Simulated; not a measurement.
# CdTe: relaxing the atoms and single point

The task, for CdTe: 2 runs in a chain (relaxing the atoms and single point).

Program: an electronic-structure code. Level of theory: DFT PBE, scalar-relativistic, plane waves, PAW, and further levels as typed in the inputs. These are calculated values, not measurements.

## 1. The starting structure

It takes space group R3m (No. 160, trigonal). Conventional cell: a = 4.594 Å, b = 4.594 Å, c = 11.169 Å, α = 90.00°, β = 90.00°, γ = 120.00°. Cd (site symmetry 3m) is surrounded by 4 Te at 2.79 to 2.81 Å. Around Te (site symmetry 3m) lie 4 Cd at 2.79 to 2.81 Å.

Coordinates:

```cif
data_structure
_symmetry_space_group_name_H-M 'R3m:H'
_symmetry_Int_Tables_number 160
_cell_length_a 4.5942
_cell_length_b 4.5942
_cell_length_c 11.1693
_cell_angle_alpha 90.000
_cell_angle_beta 90.000
_cell_angle_gamma 120.000
_cell_volume 204.16
loop_
_atom_site_label
_atom_site_type_symbol
_atom_site_symmetry_multiplicity
_atom_site_Wyckoff_symbol
_atom_site_fract_x
_atom_site_fract_y
_atom_site_fract_z
_atom_site_occupancy
Cd1 Cd 3 a 0.00000 0.00000 0.00000 1
Te1 Te 3 a 0.33333 0.66667 0.91667 1
```

## 2. Relaxing the atoms: CdTe, no spin

input.yaml reads:

```yaml
crystal:
  lattice:
    - [-0.0162025, 3.23239875, 3.23239875]
    - [3.23239875, -0.0162025, 3.23239875]
    - [3.23239875, 3.23239875, -0.0162025]
  atoms:
    - { symbol: Cd, position: [0.0, 0.0, 0.0] }
    - { symbol: Te, position: [0.25, 0.25, 0.25] }
scf:
  occupations: { method: gaussian, width: 0.01 }
output:
  forces: true
  stress: true
hamiltonian:
  xc: pbe
kpoints:
  mp_grid: { grid: [8, 8, 8] }
relax:
  f_tol: 0.0005
```

On the command line:

```console
$ dft run input.yaml --threads 8 --pin off --max-ram 12288MiB --backend cpu --events-out ev --progress --plain --runs-dir out
```

Log, shortened:

```text
Warning: output.stress: scf.convergence.dr2_threshold = 2.5e-10 eV (the default of a walk held to its f_tol) is looser than the 2e-10 eV advised for a printed stress (1e-10 eV for each atom of the cell: 2). What an SCF threshold leaves in a stress goes as its square root, and in the free [...]
Warning: RAYON_NUM_THREADS=8 ignored (pool sized by the plan → 8); use --threads N
[...]
Pseudopotentials: kind: paw
Pseudopotential: Cd, paw, valence charge 20, recommended cutoff 420 eV (normal), Cd.paw
Pseudopotential: Te, paw, valence charge 16, recommended cutoff 420 eV (normal), Te.paw
Functional definition: PBE
[...]
Crystal: 2 atoms, lattice volume = 68.055 Å³
Basis set: ecut = 420 eV, 1363 PW (Γ), exchange–correlation on 64×64×64 points (8 copies of the dense FFT grid, shifted against one another)
Bands: 22, of which v1, the nominal top of the filled ones, is band 18 counted from 1 (17 counted from 0)
Symmetry: 6 space group operations
Space group: R3m (ITA 160), of the structure as read, at distance tolerance 4.1e-5 Å
k-points: 65 of 512 (time reversal used)
[...]
SCF iter   1: F=—  HF=-15235.305340 eV  |F-HF|=—  |Δ(HF+E_count)|=         —  Δρ=1.45e-3  dr2=3.53e-3  ethr=1.77e-3  ⟨swp⟩=6.2  Hψ=6831  notcnv=0
[...]
relax step   1: F+E_penalty+E_count = -15235.30468324 eV  Δ(F+E_penalty+E_count) = +0.000e0 eV  max|allowed force component| = 3.388e-2 eV/Å  Δτ_max = 0.0000 Å  (6 SCF iters, dr2 threshold 1.00e-7 eV, accepted)
[...]
relax step   3: F+E_penalty+E_count = -15235.30504118 eV  Δ(F+E_penalty+E_count) = -1.112e-4 eV  max|allowed force component| = 6.353e-5 eV/Å  Δτ_max = 0.0035 Å  (4 SCF iters, dr2 threshold 2.13e-8 eV, accepted)
[...]
relax step   4: F+E_penalty+E_count = -15235.30504119 eV  Δ(F+E_penalty+E_count) = -2.368e-9 eV  max|allowed force component| = 4.737e-5 eV/Å  Δτ_max = 0.0000 Å  (4 SCF iters, accepted)
SCF converged after 4 iterations
Free energy (F): -15235.305041 eV
[...]
E sigma→0 (E₀):  -15235.305041 eV
Fermi energy:    7.859574 eV
[...]
--- Forces (eV/Å), atoms counted from 1 ---
  atom   1  Cd    -0.00004712    -0.00004712    -0.00004712
  atom   2  Te     0.00004762     0.00004762     0.00004762
[...]
--- Stress (GPa, compression-positive) ---
        2.567753       0.089829       0.089829
        0.089829       2.567753       0.089829
        0.089829       0.089829       2.567753
  P = ⅓ Tr σ = 2.5678 GPa (25.678 kbar)
--- Relaxed structure (4 steps of the walk, 4 accepted, 0 SCFs on fresh bases) ---
  F+E_penalty+E_count = -15235.30504119 eV   max|allowed force component| = 4.737e-5 eV/Å
  atoms:
    - { symbol: Cd, position: [-0.0005496726753688834, -0.0005496726753688836, -0.0005496726753688839] }
    - { symbol: Te, position: [0.2505496726753689, 0.2505496726753689, 0.250549672675369] }
```

Wall time 4.5 s (8 threads of Intel Xeon Platinum 8259CL at 2.50GHz (Skylake/Cascade Lake), shared host); peak memory 0.58 GiB.

The steps of the relaxation:

| step | E - E(step 1) (eV/cell) | largest force component (eV/Å) |
| --- | --- | --- |
| 1 | 0.0000 | 0.0339 |
| 2 | -0.0002 | 0.0185 |
| 3 | -0.0004 | 0.0001 |
| 4 | -0.0004 | 0.0000 |

Step 1 is the start.

## 3. Single point: HSE06 with spin-orbit coupling, mesh 6×6×6

It takes the final geometry of step 2.

input.yaml reads:

```yaml
crystal:
  lattice:
    - [-0.0162025, 3.23239875, 3.23239875]
    - [3.23239875, -0.0162025, 3.23239875]
    - [3.23239875, 3.23239875, -0.0162025]
  atoms:
    - { symbol: Cd, position: [-0.0005496727, -0.0005496727, -0.0005496727] }
    - { symbol: Te, position: [0.2505496727, 0.2505496727, 0.2505496727] }
scf:
  occupations: { method: gaussian, width: 0.01 }
  n_extra_bands: 8
output:
  eigenvalues: true
  eigenstates:
    kpoints: [[0, 0, 0], [0.5, 0.5, 0.5], [0.5, 0.5, 0]]
    e_range: [-6, 6]
hamiltonian:
  xc: hse06
  pseudopotentials: { kind: paw_fr }
kpoints:
  mp_grid: { grid: [6, 6, 6] }
magnetization:
  noncollinear: true
  spin_orbit: true
```

On the command line:

```console
$ dft run input.yaml --threads 8 --pin off --max-ram 12288MiB --backend cpu --events-out ev --progress --plain --runs-dir out
```

Log, shortened:

```text
Warning: RAYON_NUM_THREADS=8 ignored (pool sized by the plan → 8); use --threads N
scf.n_extra_bands = 8 over 36 filled bands (N_el = 36.0): the run solves 44 bands
[...]
Pseudopotentials: kind: paw_fr
Pseudopotential: Cd, paw_fr, valence charge 20, recommended cutoff 420 eV (normal), Cd.paw#standard-fr
Pseudopotential: Te, paw_fr, valence charge 16, recommended cutoff 420 eV (normal), Te.paw#standard-fr
Functional definition: HSE06
[...]
non-collinear run that drives no moment, with spin-orbit: no starting moment large enough to seed its density (crystal.atoms[].spin), no starting occupations that ask for one, no magnetisation constraint and no magnetic field, so the semilocal B_xc is pinned to zero
Crystal: 2 atoms, lattice volume = 68.055 Å³
Basis set: ecut = 420 eV, 1363 PW (Γ)
Bands: 44, of which v1, the nominal top of the filled ones, is band 36 counted from 1 (35 counted from 0)
[...]
Projection manifold: j_resolved (fully-relativistic pseudo-atomic orbitals)
[...]
Frozen-core exchange: fock
[...]
SCF iter   4: F=-15240.633518 eV  HF=-15240.633518 eV  |F-HF|=9.49e-9  |Δ(HF+E_count)|=   2.39e-8  Δρ=4.43e-6  dr2=3.67e-8  dr2_m=0.00e0 (ungated)  ethr=2.13e-10  |M|=0.00e0 ∫|m|=0.00e0 μB  |m|>n=0.0e0 m-floor=0.0e0 τ_xc=0.0e0  ⟨swp⟩=3.0  Hψ=2984  notcnv=0
[...]
hybrid outer 2: dexx = +3.374e-7 eV, tail = 9.83e-8 eV, Δε = 3.24e-3 eV (about 2.08e-4 eV left of the loop's levels)
NSCF: frozen V_eff on 3 k-points
hybrid SCF converged: 2 outer / 9 inner (+5 warm-up), last move |dexx| = 3.37e-7 eV, tail = 9.83e-8 eV
Magnetization: |M| = 0.0000 μB,  M = (+0.0000, +0.0000, +0.0000) μB
Absolute magnetization: 0.0000 μB (∫|m|)
  site 0: m = (+0.0000, +0.0000, +0.0000) μB, |m| = 0.0000 μB  (R = 1.16 Å)
  site 1: m = (+0.0000, +0.0000, +0.0000) μB, |m| = 0.0000 μB  (R = 1.16 Å)
Free energy (F): -15240.633519 eV
Frozen-core exchange: fock
[...]
E sigma→0 (E₀):  -15240.633519 eV
Fermi energy:    7.955459 eV
[...]
--- Band table (eV; the first three rows and the last of 32) ---
[...]
```

Run time: 1.9 min. Hardware: 8 threads of Intel Xeon Platinum 8259CL at 2.50GHz (Skylake/Cascade Lake), shared host; peak memory 5.5 GiB.

## 4. Summary of results

| step | level | k mesh | volume (Å³/atom) | pressure (GPa) | energy (eV) | gap on the mesh (eV) | time |
| --- | --- | --- | --- | --- | --- | --- | --- |
| 2 | PBE | 8×8×8 | 34.03 | 2.6 | -15235.305 | n/a | 4.5 s |
| 3 | HSE06 with spin-orbit coupling | 6×6×6 | 34.03 | n/a | -15240.634 | 1.32 | 1.9 min |

Totals of different systems or levels have different zeros; only balanced differences at one level mean anything.

In words: The rows set the runs side by side; convergence of the settings was not tested in this session.
